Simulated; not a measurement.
## Band structure of CsH

```
Cs H
1.0
     0.00000    3.49978    3.49978
     3.49978    0.00000    3.49978
     3.49978    3.49978    0.00000
Cs H
1 1
Direct
  0.00000 0.00000 0.00000
  0.25000 0.25000 0.25000
```

Atom numbers follow the list: Cs1, H2.

The structure comes from a relaxation in the same program, started in the zincblende type, and has space group F-43m. Whether it is a known phase or the ground state wasn't checked.

Spin–orbit coupling is left out, though it moves levels of the heavy atoms by tenths of an eV or more.

The calculation used DFT, PBE, all-electron LAPW, scalar-relativistic.

Numerical set-up: a Γ-centred 11×11×11 k mesh, Fermi–Dirac smearing of 0.05 eV, basis error target 0.5 meV/atom, no spin polarisation.

Points in fractions of the reciprocal vectors of this cell: Γ (0, 0, 0), X (-0.5, -0.5, 0), U (-0.375, -0.375, 0.25), K (-0.375, 0, 0.375), L (0, 0, 0.5), W (-0.5, -0.25, 0.25). The path joins them by straight lines in the order Γ–X–U–K–Γ–L–W–X; legs that retrace an earlier one aren't tabulated. Energies are in eV from the top of the valence band.

Question: Is there a gap, and where are the band edges?

Answer: 2.87 eV, indirect from W (-0.5, -0.25, 0.25) to X (-0.5, -0.5, 0) (the direct gap is only 0.04 eV larger).

Question: List the levels between -20 and 5 eV at the symmetry points.

Answer: 
Γ: -7.80 (×3), -1.06, 4.15
X: -8.18, -7.93 (×2), -0.04, 2.87, 4.33
U: -8.12, -8.01, -7.90, -0.03, 3.36, 4.21
K: -8.12, -8.01, -7.90, -0.03, 3.36, 4.21
L: -8.19, -7.85 (×2), -0.29, 3.63
W: -8.08, -8.03, -7.93, 0.00, 3.54, 4.26

Kohn–Sham gaps of semilocal functionals usually fall short of measured ones.

The run behind this (2 atoms in its input) needed 19 s of wall time on one thread of Intel Xeon Platinum 8259CL (Skylake/Cascade Lake), with a peak memory of 0.36 GiB. Launch command: `dft run input.yaml --threads 1 --pin off --max-ram 2048MiB --backend cpu --events-out ev --progress --plain --runs-dir out`. The host was shared with other jobs. The program was a development build.
